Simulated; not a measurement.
**HfOS: the cell at several levels of theory**

One table from this session's results is given with a row withheld; the runs are named, their logs left out.

The runs shown are made with an electronic-structure code. PAW datasets, plane waves, zero pressure. Computed, not measured; no magnetism was allowed, and the structure may never have been made.

### The cell

In-plane lattice: a = 3.724 Å, b = 3.724 Å, γ = 120.0°; thickness between the outer nuclei 3.03 Å. Hf has 3 O at 2.63 Å and 3 S at 2.63 Å; O has 3 Hf at 2.63 Å; S has 3 Hf at 2.63 Å.

The structure in full:

```xyz
3
Lattice="3.7242 0.0000 0.0000 -1.8621 3.2253 0.0000 0.0000 0.0000 18.0000" Properties=species:S:1:pos:R:3 pbc="T T F"
Hf    0.0000    0.0000    9.0000
O     0.0000    2.1502   10.5133
S     1.8621    1.0751    7.4867
```
Two periodic directions, a and b.

The first run:

File input.yaml:

```yaml
crystal:
  lattice:
    - [3.72420134, 0.0, 0.0]
    - [-1.86210067, 3.2252529692, 0.0]
    - [0.0, 0.0, 18.0]
  atoms:
    - { symbol: Hf, position: [0.0, 0.0, 0.5] }
    - { symbol: O, position: [0.3333333333, 0.6666666667, 0.5840713683] }
    - { symbol: S, position: [0.6666666667, 0.3333333333, 0.4159286317] }
  periodic: [true, true, false]
kpoints:
  mp_grid: { grid: [12, 12, 1] }
hamiltonian:
  xc: pbe
scf:
  occupations: { method: fermi_dirac, width: 0.02 }
relax:
  f_tol: 0.005
  cell: {}
```

Command:

```
$ dft run input.yaml --threads 4 --pin off --max-ram 5529MiB --backend cpu --events-out ev --progress --plain --runs-dir out
```

Among the steps run: Relaxation with PBE; r2SCAN: cell and atoms; Relaxing with PBEsol; LDA: cell and atoms; HSE06: cell and atoms.

One table of the session follows, with a row left open; its other results are not shown here.

It belongs to the step «The cells side by side». 

```
 level  a (Å)  area (Å²/atom)
   PBE      ?               ?
r2SCAN  3.403           3.344
PBEsol  3.376           3.290
   LDA  3.348           3.236
 HSE06  3.405           3.347
```

**Question.** Estimate the row for PBE.

As computed: a (Å): 3.416; area (Å²/atom): 3.369. In the column «a (Å)» it is the highest.

From the start to the first minimum the area moved by -15.9 %. The area runs from LDA (least) to PBE (most), a spread of 4.1 %, or 2.0 % in length if all axes shared it alike. The meshes differ: PBE 12×12×1, r2SCAN 12×12×1, PBEsol 12×12×1, LDA 12×12×1, HSE06 6×6×1.

Limits of these values: Warnings in the runs' records: slab cell height set, xc potential rough in thin density.

Wall time of the runs with 3 atoms in the input: PBEsol relaxation, 22 s; LDA relaxation, 24 s; r2SCAN relaxation, 39 s; PBE relaxation, 40 s; HSE06 relaxation, 3.8 min. They ran on 4 threads of Arm Neoverse V1. The times give a sense of scale, and aren't a controlled comparison. The hosts were shared, and the program was a development build.
